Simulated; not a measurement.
**5 guesses for InGaSe and where they end**

Level of theory: DFT PBE, scalar-relativistic, plane waves, PAW. All cells share a 420 eV cutoff and Γ-centred k meshes spaced at most about 0.3 Å⁻¹ (about 0.25 or finer for metals, 2π included). No spin polarisation in the final relaxations.

Each guess was relaxed in cell and atoms at zero pressure, within the symmetry of its start. These are static total energies at zero pressure. Coordination counts Se atoms around Ga and In (those within 1.25 times the shortest such distance or 1.15 times the sum of covalent radii; the shortest distance is added where it is long for a bond).

```
guess    made from  start group  V start (Å³/atom)  end group  V end (Å³/atom)           coordination at the end  gap on mesh (eV)  E over the lowest end (meV/atom)
    1  PrNiAs type        P-6m2               22.8      P-6m2             26.5             In 3, Ga 6 from 3.4 Å                 0                                88
    2  random cell       P4/mmm               24.7          ?                ?                                 ?                 ?                                 ?
    3  PrAgPb type       P6_3mc               23.8   P6_3/mmc             24.5             In 5, Ga 3 from 3.1 Å                 0                                 0
    4   EuPPt type        P-6m2               22.7      P-6m2             26.6             In 6 from 3.4 Å, Ga 3                 0                                20
    5  BaAlSi type        P-6m2               29.8      P-6m2             25.6  In 6 from 3.4 Å, Ga 6 from 3.4 Å                 0                               129
```

Guess 2 as it starts:

```
In Ga Se
1.0
     3.51206    0.00000    0.00000
     0.00000    3.51206    0.00000
     0.00000    0.00000    6.01218
In Ga Se
1 1 1
Direct
  0.00000 0.00000 0.00000
  0.50000 0.50000 0.00000
  0.50000 0.50000 0.50000
```

**Question.** Fill in the missing row: what does this guess relax into, and where does it rank?

**Answer.** It ends in space group P4/mmm (No. 123), with a = 4.195 Å, c = 4.950 Å, 29.0 Å³/atom and no gap. It lies 133 meV/atom over the lowest end, within the noise of guess 5 and so the highest of the set. Counting Se atoms around Ga and In, this end has In 8 from 3.9 Å, Ga 2 and the lowest (guess 3) has In 5, Ga 3 from 3.1 Å.

```cif
data_structure
_symmetry_space_group_name_H-M 'P4/mmm'
_symmetry_Int_Tables_number 123
_cell_length_a 4.1950
_cell_length_b 4.1950
_cell_length_c 4.9502
_cell_angle_alpha 90.000
_cell_angle_beta 90.000
_cell_angle_gamma 90.000
_cell_volume 87.12
loop_
_atom_site_label
_atom_site_type_symbol
_atom_site_symmetry_multiplicity
_atom_site_Wyckoff_symbol
_atom_site_fract_x
_atom_site_fract_y
_atom_site_fract_z
_atom_site_occupancy
In1 In 1 a 0.00000 0.00000 0.00000 1
Ga1 Ga 1 c 0.50000 0.50000 0.00000 1
Se1 Se 1 d 0.50000 0.50000 0.50000 1
```

Formation energies are uncorrected and refer to the elements' standard structures at the same level.

**Question.** Is the lowest end bound against the elements?

**Answer.** Yes: its formation energy is −0.11 eV/atom. A negative formation energy is needed for stability but isn't enough: competing phases decide.

For metals, differences of a few meV/atom aren't resolved. A magnetic state wasn't ruled out in cells without spin, among them P6_3/mmc. The reference form of Se is held partly by dispersion forces, which this level lacks. Cells relaxed within their symmetry can be saddle points. A lower structure may well exist outside this small set. Some types were kept out of the candidates beforehand, so the set may lack a known form.

Time and hardware: 5 of the runs behind this (PBE cell relaxation; inputs of 3 to 6 atoms) took 51 s to 1.9 min of wall time each (median 72 s), on one thread of Intel Xeon 6975P-C (Granite Rapids). Launch command: `dft run input.yaml --threads 1 --pin off --max-ram 2560MiB --backend cpu --events-out ev --progress --plain --runs-dir out`. The hosts were shared, and the program was a development build.
